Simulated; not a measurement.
**Pd in Ag(111), 2x2: scattering by a point defect**

Aim: the resistance that Pd in Ag(111), 2x2 adds to the host.

Program: an electronic-structure code. Level of theory: plane-wave DFT, PBE, PAW files; ballistic transport by layer matching (Landauer), zero bias; PAW set soft_1, in the first sound run; inputs show where later runs differ. Results are calculated unless marked as measured.

### Step 1. The structure

The cell holds 44 atoms: 43 Ag and 1 Pd. Cell: a = 5.779 Å, b = 5.779 Å, c = 26.004 Å, α = 86.8°, β = 93.2°, γ = 120.0°. It derives from Ag. Regions: lead, 24 atoms (24 Ag); scattering region, 20 atoms (19 Ag and 1 Pd). The structure is stacked along c, and the current runs across the ab planes.

### Step 2. Transmission at ideal sites

The defect sits in one plane of the supercell, all atoms on ideal sites; the layers about the cell's end are the lead. The mesh across the current, 10×10, is finer than the density's, because channels open and close sharply across the zone. Energies from -0.1 to 0.1 eV in steps of 0.05 eV are too few for the program's thermal sum, so it prints no conductance; for a metal the transmission near the Fermi level serves, at a fraction of the cost.

input.yaml reads:

```yaml
crystal:
  lattice:
    - [5.7787594586, 0.0, 0.0]
    - [-2.8893797293, 5.0045524935, 0.0]
    - [-1.4446898646, 0.8340920822, 25.9508553696]
  atoms:
    - { symbol: Ag, position: [0.0075757576, 0.9924242424, 0.0454545455] }
    - { symbol: Ag, position: [0.0075757576, 0.4924242424, 0.0454545455] }
    - { symbol: Ag, position: [0.5075757576, 0.9924242424, 0.0454545455] }
    - { symbol: Ag, position: [0.5075757576, 0.4924242424, 0.0454545455] }
    - { symbol: Ag, position: [0.1893939394, 0.3106060606, 0.1363636364] }
    - { symbol: Ag, position: [0.1893939394, 0.8106060606, 0.1363636364] }
    - { symbol: Ag, position: [0.6893939394, 0.3106060606, 0.1363636364] }
    - { symbol: Ag, position: [0.6893939394, 0.8106060606, 0.1363636364] }
    - { symbol: Ag, position: [0.3712121212, 0.1287878788, 0.2272727273] }
    - { symbol: Ag, position: [0.3712121212, 0.6287878788, 0.2272727273] }
    - { symbol: Ag, position: [0.8712121212, 0.1287878788, 0.2272727273] }
    - { symbol: Ag, position: [0.8712121212, 0.6287878788, 0.2272727273] }
    - { symbol: Ag, position: [0.053030303, 0.946969697, 0.3181818182] }
    - { symbol: Ag, position: [0.053030303, 0.446969697, 0.3181818182] }
    - { symbol: Ag, position: [0.553030303, 0.946969697, 0.3181818182] }
    - { symbol: Ag, position: [0.553030303, 0.446969697, 0.3181818182] }
    - { symbol: Ag, position: [0.2348484848, 0.2651515152, 0.4090909091] }
    - { symbol: Ag, position: [0.2348484848, 0.7651515152, 0.4090909091] }
    - { symbol: Ag, position: [0.7348484848, 0.2651515152, 0.4090909091] }
    - { symbol: Ag, position: [0.7348484848, 0.7651515152, 0.4090909091] }
    - { symbol: Pd, position: [0.4166666667, 0.0833333333, 0.5] }
    - { symbol: Ag, position: [0.4166666667, 0.5833333333, 0.5] }
    - { symbol: Ag, position: [0.9166666667, 0.0833333333, 0.5] }
    - { symbol: Ag, position: [0.9166666667, 0.5833333333, 0.5] }
    - { symbol: Ag, position: [0.0984848485, 0.9015151515, 0.5909090909] }
    - { symbol: Ag, position: [0.0984848485, 0.4015151515, 0.5909090909] }
    - { symbol: Ag, position: [0.5984848485, 0.9015151515, 0.5909090909] }
    - { symbol: Ag, position: [0.5984848485, 0.4015151515, 0.5909090909] }
    - { symbol: Ag, position: [0.2803030303, 0.2196969697, 0.6818181818] }
    - { symbol: Ag, position: [0.2803030303, 0.7196969697, 0.6818181818] }
    - { symbol: Ag, position: [0.7803030303, 0.2196969697, 0.6818181818] }
    - { symbol: Ag, position: [0.7803030303, 0.7196969697, 0.6818181818] }
    - { symbol: Ag, position: [0.4621212121, 0.0378787879, 0.7727272727] }
    - { symbol: Ag, position: [0.4621212121, 0.5378787879, 0.7727272727] }
    - { symbol: Ag, position: [0.9621212121, 0.0378787879, 0.7727272727] }
    - { symbol: Ag, position: [0.9621212121, 0.5378787879, 0.7727272727] }
    - { symbol: Ag, position: [0.1439393939, 0.8560606061, 0.8636363636] }
    - { symbol: Ag, position: [0.1439393939, 0.3560606061, 0.8636363636] }
    - { symbol: Ag, position: [0.6439393939, 0.8560606061, 0.8636363636] }
    - { symbol: Ag, position: [0.6439393939, 0.3560606061, 0.8636363636] }
    - { symbol: Ag, position: [0.3257575758, 0.1742424242, 0.9545454545] }
    - { symbol: Ag, position: [0.3257575758, 0.6742424242, 0.9545454545] }
    - { symbol: Ag, position: [0.8257575758, 0.1742424242, 0.9545454545] }
    - { symbol: Ag, position: [0.8257575758, 0.6742424242, 0.9545454545] }
kpoints:
  mp_grid: { grid: [4, 4, 1] }
hamiltonian:
  xc: pbe
  pseudopotentials: { kind: paw, paw: { folder: soft_1 } }
scf:
  occupations: { method: fermi_dirac, width: 0.1 }
output:
  transmission: { leads: [[0, 4]], kmesh: [10, 10], e_range: [-0.1, 0.1], de: 0.05 }
  write_potential: true
  write_density: true
  volumetric_format: npy
  elf: true
```

Run with:

```console
$ dft run input.yaml --threads 4 --pin off --max-ram 15360MiB --backend cpu --events-out ev --progress --plain --runs-dir out
```

Numbers of over 12 decimals in the logs are rounded to 6 here.

What it wrote:

```text
Engine: dft, aarch64-unknown-linux-gnu
Pseudopotentials: kind: paw
Pseudopotential: Ag, paw, valence charge 19, recommended cutoff 420 eV (normal), soft_1/Ag.paw
Pseudopotential: Pd, paw, valence charge 18, recommended cutoff 420 eV (normal), soft_1/Pd.paw
Functional definition: PBE
  parameter kappa = 0.804
  parameter beta = 0.066725
  exchange = pbe_x(kappa = kappa, mu = beta*pi^2/3)
  correlation = pbe_c(beta = beta)
Crystal: 44 atoms, lattice volume = 750.501 Å³
Basis set: ecut = 420 eV, 14721 PW (Γ)
Bands: 501, of which v1, the nominal top of the filled ones, is band 418 counted from 1 (417 counted from 0)
Symmetry: 4 space group operations
Space group: C2/m (ITA 12), of the structure as read, at distance tolerance 9.1e-5 Å
k-points: 7 of 16
Non-local potential: Ag, projectors of the file, l = 0: 3, l = 1: 2, l = 2: 2, l = 3: 1
Non-local potential: Pd, projectors of the file, l = 0: 2, l = 1: 2, l = 2: 2, l = 3: 1
PAW form: soft (Blöchl's): semilocal exchange-correlation on the pseudo side does not see the compensation charge
PAW one-centre angular grid: Ag, 590 points (default); XC on 64 Gauss nodes
PAW one-centre angular grid: Pd, 590 points (default); XC on 64 Gauss nodes
Initial density: superposition of atomic densities (chi_scale 0.1, normalization cell, long waves 22 % of neutral atoms (reshape's long-wave potential 1.22 eV rms, cloud 2.84 Å wide))
Initial wavefunctions: pseudopotential atomic-orbital guess
Functional: x = pbe(κ = 0.804, μ = 0.219515), c = pbe(β = 0.066725)
SCF iter   1: F=—  HF=-333410.991166 eV  |F-HF|=—  |Δ(HF+E_count)|=         —  Δρ=1.69e-1  dr2=1.67e3  ethr=3.10e-3  ⟨swp⟩=4.0  Hψ=10494  notcnv=0  defer=53
preconditioner: auto → Kerker (q_TF=auto, 2.777 Å⁻¹)  [metal: Δε(μ)=0.003 eV  Ē_g=10.362 eV  σ=0.100 eV  W_gap=0.01  n_scr=292 (ndim 8)  ℏωp=29.8 eV  f_vac=0.000  D(μ)=11.11/eV (n_scr^D=66)]
SCF iter   2: F=—  HF=-333388.006742 eV  |F-HF|=—  |Δ(HF+E_count)|=    2.30e1  Δρ=9.16e-2  dr2=1.78e2  ethr=3.10e-3  ⟨swp⟩=4.0  Hψ=11806  notcnv=0  defer=403
SCF iter   3: F=—  HF=-333373.543648 eV  |F-HF|=—  |Δ(HF+E_count)|=    1.45e1  Δρ=3.65e-2  dr2=9.39e1  ethr=3.10e-3  ⟨swp⟩=2.9  Hψ=6854  notcnv=0  defer=423
SCF iter   4: F=—  HF=-333372.174156 eV  |F-HF|=—  |Δ(HF+E_count)|=    1.37e0  Δρ=7.48e-2  dr2=2.09e2  ethr=3.10e-3  ⟨swp⟩=3.0  Hψ=6892  notcnv=0  defer=426
SCF iter   5: F=—  HF=-333370.540328 eV  |F-HF|=—  |Δ(HF+E_count)|=    1.63e0  Δρ=2.56e-2  dr2=1.09e1  ethr=3.10e-3  ⟨swp⟩=2.1  Hψ=6815  notcnv=0  defer=429
SCF iter   6: F=—  HF=-333368.777283 eV  |F-HF|=—  |Δ(HF+E_count)|=    1.76e0  Δρ=5.45e-3  dr2=5.30e-1  ethr=1.30e-3  ⟨swp⟩=2.0  Hψ=6812  notcnv=0  defer=432
SCF iter   7: F=—  HF=-333368.785765 eV  |F-HF|=—  |Δ(HF+E_count)|=   8.48e-3  Δρ=6.46e-3  dr2=9.77e-1  ethr=6.34e-5  ⟨swp⟩=2.0  Hψ=6439  notcnv=0  defer=432
SCF iter   8: F=—  HF=-333368.687353 eV  |F-HF|=—  |Δ(HF+E_count)|=   9.84e-2  Δρ=2.46e-3  dr2=2.28e-1  ethr=6.34e-5  ⟨swp⟩=2.0  Hψ=3359  notcnv=0  defer=432
SCF iter   9: F=—  HF=-333368.674074 eV  |F-HF|=—  |Δ(HF+E_count)|=   1.33e-2  Δρ=1.53e-3  dr2=9.25e-2  ethr=2.73e-5  ⟨swp⟩=1.6  Hψ=3910  notcnv=0  defer=430
SCF iter  10: F=—  HF=-333368.667704 eV  |F-HF|=—  |Δ(HF+E_count)|=   6.37e-3  Δρ=5.92e-4  dr2=8.78e-3  ethr=1.11e-5  ⟨swp⟩=2.0  Hψ=3167  notcnv=0  defer=430
SCF iter  11: F=—  HF=-333368.667229 eV  |F-HF|=—  |Δ(HF+E_count)|=   4.75e-4  Δρ=2.57e-4  dr2=2.41e-3  ethr=1.05e-6  ⟨swp⟩=2.0  Hψ=3131  notcnv=0  defer=430
SCF iter  12: F=—  HF=-333368.667056 eV  |F-HF|=—  |Δ(HF+E_count)|=   1.74e-4  Δρ=1.89e-5  dr2=1.05e-5  ethr=2.89e-7  ⟨swp⟩=2.0  Hψ=3946  notcnv=0  defer=430
SCF iter  13: F=—  HF=-333368.667693 eV  |F-HF|=—  |Δ(HF+E_count)|=   6.38e-4  Δρ=1.36e-5  dr2=5.89e-6  ethr=1.26e-9  ⟨swp⟩=2.0  Hψ=4841  notcnv=0  defer=430
SCF iter  14: F=—  HF=-333368.667693 eV  |F-HF|=—  |Δ(HF+E_count)|=   4.41e-7  Δρ=3.41e-6  dr2=1.93e-7  ethr=7.05e-10  ⟨swp⟩=2.0  Hψ=3202  notcnv=0  defer=430
SCF iter  15: F=-333368.667693 eV  HF=-333368.667693 eV  |F-HF|=2.03e-8  |Δ(HF+E_count)|=   2.18e-8  Δρ=1.19e-6  dr2=2.47e-8  ethr=1.20e-11  ⟨swp⟩=9.7  Hψ=14170  notcnv=0
SCF 1 converged in 15 iterations: F = -333368.667693 eV  dr2 = 2.47e-8
  greatest PAW one-centre occupation: 1.001 electrons in one spin orbital (limit 2), on the Ag atom at site 31 (counted from 0), in its partial waves of l = 0
transmission: 106 of 1054 steps passed
transmission: 218 of 1054 steps passed
[...]
transmission: 1054 of 1054 steps passed
SCF converged after 15 iterations
Free energy (F): -333368.667693 eV
Harris-Foulkes:  -333368.667693 eV  (|F-HF|=2.03e-8)
Internal energy: -333368.130925 eV  (E = F + TS)
E sigma→0 (E₀):  -333368.399309 eV
Entropy (-TS):   -0.536768 eV (-12.199 meV/atom)
Fermi energy:    17.163528 eV
--- Per-component energies (eV) ---
  E_band       = -10353.514756
  E_kinetic    = 20568.709976
  E_local      = -91684.345644  (includes V_loc(G=0)·N_el)
  E_nonlocal   = 1733.601943
  E_hartree    = 44898.669806
  E_xc         = -6984.518141
  E_vxc        = -8841.266234  (∫ρ·V_xc dr)
  E_paw        = -173890.539129  (= ΣΔE_a)
  E_vpaw       = -21927.586699  (= ΣTr[D̂ρ^β])
  E_aug_tail   = 0.016404  (compensation charges beyond the density's cutoff)
  E_ewald      = -128009.726140
  E_smearing   = -0.536768  (= −TS)
  E_closure    = -0.000000  (closes the sum)
  Σ components = -333368.667693   (vs F -333368.667693, Δ=0.00e0)
--- Band table (eV; the first three rows and the last of 7) ---
  k-point 0: bands = [... 414 lower, 17.3168, 17.6415, 17.6556, 17.9220, 17.9513, 17.9523, 17.9778, 18.1679, ... 79 higher]
  k-point 1: bands = [... 414 lower, 16.9527, 17.0247, 17.0703, 17.1165, 17.2746, 17.4446, 17.4716, 17.5770, ... 79 higher]
  k-point 2: bands = [... 414 lower, 16.9258, 17.0382, 17.1025, 17.1478, 17.1803, 17.2088, 17.2526, 17.3430, ... 79 higher]
  k-point 6: bands = [... 414 lower, 16.8196, 16.8289, 16.8546, 17.0440, 17.3864, 17.4163, 17.4307, 17.5966, ... 79 higher]
--- Transmission ---
  basis      : 253 plane waves across, 34 finite elements along
  points     : 31, standing for a mesh of 10 x 10
  energies   : 5 from -0.100000 to 0.100000 eV about the Fermi level, 0.050000 eV apart; the leads are filled to 0.000000 eV, and channels, transmission and decay are at 0.000000 eV
  crystal 0  : Ag4, at the sites [0, 4], period 2.3592 Å, over 23.59 Å; its Hamiltonian steps by up to 9.1 meV
    offset         : up to 0.0000 Å between an atom of the period and one for which it stands
    channels       : 3.210000e0 a spin
    conductance    : none, the energies end too early or step too widely for 300 K: set another output.transmission.e_range or a lower de, or, where they end at an eighth of basis.ecutwfc, a higher one
  junction   : crystal 0 to crystal 0, 0.70 to 24.29 Å
    transmission   : 3.016768e0 a spin
    conductance    : none, the energies end too early or step too widely for 300 K: set another output.transmission.e_range or a lower de, or, where they end at an eighth of basis.ecutwfc, a higher one
```

The job ended after 8.1 min (4 threads of Arm Neoverse V1, shared host; peak memory 6.3 GiB; 30 min of CPU time).

In the SCF lines HF is the Harris–Foulkes energy and dr2 the Hartree energy of the density residual, in eV; the loop may stop once dr2 is under the threshold and the program's other checks hold. Hψ counts applications of the Hamiltonian.

This run has no spin polarisation although its electron count is odd.

Numbers from this step:

```yaml
free_energy: -333368.6677 eV
energy_at_zero_smearing: -333368.3993 eV
fermi_energy: 17.16 eV
cell_area: 28.92 Å²
transmission_per_spin_nearest_the_fermi_level: 3.017
open_channels_per_spin_nearest_the_fermi_level: 3.21
step_of_the_lead_s_potential: 9.1 meV
```

Per spin. Transmission, zone mean against energy, zero at the Fermi level:

```csv
energy (eV),"transmission, zone mean"
-0.1000,3.00
-0.0500,3.00
0.0000,3.02
0.0500,3.02
0.1000,3.03
```

Per spin. The open channels, zone mean, lead stays at 3.21 for energy from -0.1 to 0.1 eV.

Transmission over k1 and k2. At 0.0000 eV from the Fermi level.

Values, 10 rows by 10 columns:
```
2.94 3.02 2.95 2.96 2.95 3.02 2.94 2.94 2.94 2.94
2.95 2.95 3.29 2.96 2.96 3.29 2.95 2.95 2.94 2.94
2.95 2.96 2.96 3.72 2.95 3.72 2.96 2.96 2.95 2.94
2.94 2.95 2.96 2.95 2.89 2.89 2.95 2.96 2.95 2.94
2.96 3.02 3.29 3.72 2.89 2.93 2.89 3.72 3.29 3.02
2.94 2.94 2.95 2.96 2.95 2.89 2.89 2.95 2.96 2.95
2.95 2.94 2.95 2.96 2.96 3.72 2.95 3.72 2.96 2.96
2.95 2.94 2.94 2.95 2.95 3.29 2.96 2.96 3.29 2.95
2.94 2.94 2.94 2.94 2.94 3.02 2.95 2.96 2.95 3.02
2.96 2.94 2.95 2.95 2.94 2.96 2.94 2.95 2.95 2.94
```
Columns: k1 (b1) from -0.5 to 0.4; rows upwards: k2 (b2) from -0.5 to 0.4.

Open channels over k1 and k2. At 0.0000 eV from the Fermi level.

Ten even steps from '_' (3.00) to '@' (4.00):
```
__@@______@@________
____@@____@@________
______@@__@@________
____________________
@@@@@@@@______@@@@@@
____________________
__________@@__@@____
__________@@____@@__
__________@@______@@
@@________@@________
```
Columns: k1 (b1) from -0.5 to 0.4; rows upwards: k2 (b2) from -0.5 to 0.4.

ELF in the ca plane at fractional y = 0.083, with atoms of Pd and Ag within 0.2 Å of it. It is the smooth field of the valence electrons, not physical close to the nuclei.

Values, 8 rows by 16 columns, each cell a mean:
```
0.18 0.32 0.50 0.20 0.19 0.17 0.17 0.19 0.32 0.65 0.26 0.18 0.17 0.17 0.19 0.25
0.18 0.35 0.52 0.20 0.20 0.17 0.17 0.18 0.24 0.39 0.19 0.20 0.18 0.23 0.31 0.18
0.17 0.20 0.23 0.19 0.37 0.22 0.22 0.24 0.17 0.19 0.17 0.27 0.20 0.27 0.35 0.18
0.17 0.18 0.21 0.19 0.34 0.21 0.19 0.19 0.24 0.37 0.22 0.19 0.17 0.18 0.20 0.24
0.18 0.31 0.49 0.20 0.19 0.16 0.16 0.19 0.32 0.30 0.28 0.18 0.16 0.17 0.19 0.25
0.18 0.35 0.52 0.20 0.20 0.17 0.17 0.18 0.27 0.38 0.21 0.20 0.18 0.23 0.31 0.18
0.17 0.20 0.23 0.19 0.37 0.22 0.22 0.24 0.18 0.19 0.17 0.27 0.20 0.27 0.35 0.18
0.17 0.18 0.21 0.18 0.34 0.21 0.19 0.20 0.22 0.37 0.20 0.19 0.17 0.18 0.20 0.24
```
Columns run along c (16.0 Å, from fractional 0.15 to 0.76 of the cell), rows up along a (5.8 Å). Atoms in or near the plane, at fractional coordinates: Pd at (0.50, 0.42), Ag at (0.50, 0.92).

Electrostatic potential energy in the ca plane at fractional y = 0.083, with atoms of Pd and Ag within 0.2 Å of it. With pseudopotentials it is smooth inside the atoms' cores, unlike the true potential.

Values in eV, 8 rows by 16 columns, each cell a mean:
```
 18   3  -7  14  17  19  19  19   2   0   8  19  19  19  17   9
 18   1  -6  14  15  18  18  17  10  -3  15  13  17  10   2  17
 18  15  10  16  -4  11  11  10  19  17  19   6  13   6  -2  17
 17  17  12  16  -1  13  15  15  12  -3  15  16  18  17  15   9
 18   3  -7  14  17  19  19  19   2 -12   8  19  19  19  18   9
 18   1  -7  14  15  18  18  17  10  -4  15  14  17  10   2  17
 18  15  10  16  -4  11  11  10  19  17  19   6  14   6  -2  17
 17  17  13  16  -1  13  15  14  12  -3  14  16  18  17  15   9
```
Columns run along c (16.0 Å, from fractional 0.15 to 0.76 of the cell; values clipped at the 3rd and 97th percentile), rows up along a (5.8 Å). Atoms in or near the plane, at fractional coordinates: Pd at (0.50, 0.42), Ag at (0.50, 0.92).

Valence density in the ca plane at fractional y = 0.083, with atoms of Pd and Ag within 0.2 Å of it. It is the smooth field of the valence electrons, not physical close to the nuclei.

Values in e/Å³, 8 rows by 16 columns, each cell a mean:
```
 0  2  7  0  0  0  0  0  2 14  1  0  0  0  0  1
 0  3  8  0  0  0  0  0  1  4  0  0  0  1  1  0
 0  0  1  0  2  1  1  1  0  0  0  1  0  1  2  0
 0  0  0  0  2  0  0  0  1  3  0  0  0  0  0  1
 0  2  7  0  0  0  0  0  2 12  1  0  0  0  0  1
 0  3  8  0  0  0  0  0  1  3  0  0  0  1  1  0
 0  0  1  0  2  1  1  1  0  0  0  1  0  1  2  0
 0  0  0  0  2  0  0  0  1  3  0  0  0  0  0  1
```
Columns run along c (16.0 Å, from fractional 0.15 to 0.76 of the cell), rows up along a (5.8 Å). Atoms in or near the plane, at fractional coordinates: Pd at (0.50, 0.42), Ag at (0.50, 0.92).

Over the solved energies the transmission per spin lies between 3.00 and 3.03, out of 3.21 channels of the lead on average (up to 3.21).

### Step 3. Resistance at ideal sites

This step: plane-wave DFT, PBE, PAW files; ballistic transport by layer matching (Landauer), zero bias; area resistance of the defect plane and resistivity an atomic per cent; PAW set soft_1.

Numbers from this step:

| Quantity | Value |
| --- | --- |
| area resistance | 0.07534 fΩ m² |
| T over the leads' mean channel count | 0.9391 |
| resistivity per at.% scaled from this dense plane, with the factor 3/4 for isotropic scattering | 0.9581 µΩ cm |

Averaged over the energies near the Fermi level, 93.9 % of the channels pass, which makes 0.0753 fΩ m².

By hand, with T and the leads' channels N averaged over the energies near the Fermi level: RA = A (h/2e²)(1/T − 1/N) = 28.92×10⁻²⁰ m² × 12 906 Ω × (1/3.015 − 1/3.210) = 0.0753 fΩ m². Per atomic per cent: RA × A / V_atom × 0.01 × 3/4 = 0.958 µΩ cm, with the host's V_atom = 17.06 Å³.

[end of part 1 of 2]

[Logs are printed without paths, hosts, clocks, repeated set-up lines and the standing remarks that a program may print on its own settings, such as how far it seeks lower states.]

[Hosts, paths, dates, database ids (printed as entryN), source tags and the programs' standing remarks are cut or masked in the printed files.]
